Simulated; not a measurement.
**CsCl-type GdAg**

Method: PBE, scalar-relativistic; collinear spin; PAW, 420 eV, Γ-centred 4×4×7 mesh, 0.05 eV Gaussian smearing; PAW files: the program's generated set soft_2.

```
CELL_PARAMETERS angstrom
7.37484 0.00000 0.00000
0.00000 7.37484 0.00000
0.00000 0.00000 3.68742
ATOMIC_POSITIONS crystal
Gd 0.00000 0.00000 0.00000
Ag 0.25000 0.25000 0.50000
Gd 0.00000 0.50000 0.00000
Ag 0.25000 0.75000 0.50000
Gd 0.50000 0.00000 0.00000
Ag 0.75000 0.25000 0.50000
Gd 0.50000 0.50000 0.00000
Ag 0.75000 0.75000 0.50000
```

The compound is reported in the structure type of the start.

Starting moments: Gd 7.7 μB on each such atom, all parallel.

The run ends ferromagnetic, with site spin moments Gd 7.01 μB.

The cell above (space group Pm-3m at a tolerance of 0.05 Å) comes from a relaxation within its symmetry on a finer mesh. All atoms were then moved at random (spread 0.15 Å) and the cell was relaxed without symmetry.

Problem. Does the structure survive?

Solution. It returns: the energy ends within 0.1 meV/atom of the undisturbed cell and space group Pm-3m is found again (tolerance 0.05 Å). The test covers only distortions that fit this cell.

Without a U the 4f levels of Gd lie too near the Fermi level, so their share of the states there, and what hangs on it, is overstated. Spin–orbit coupling, which matters for such heavy elements, is left out. The program warned that another magnetic order may lie lower. Site moments are of spin, integrated over atomic spheres. No antiparallel order was tried. The k-mesh is coarse, so small energy differences aren't converged.

Wall times with 8 atoms in the input, where recorded: PBE single point, 62 s; PBE cell relaxation, 22 min. They ran on 2 threads of Arm Neoverse V2. Launch command: `dft run input.yaml --threads 2 --pin off --max-ram 2662MiB --backend cpu --events-out ev --progress --plain --runs-dir out`. The times give a sense of scale, and aren't a controlled comparison. The hosts were shared with other jobs. The program was a development build.
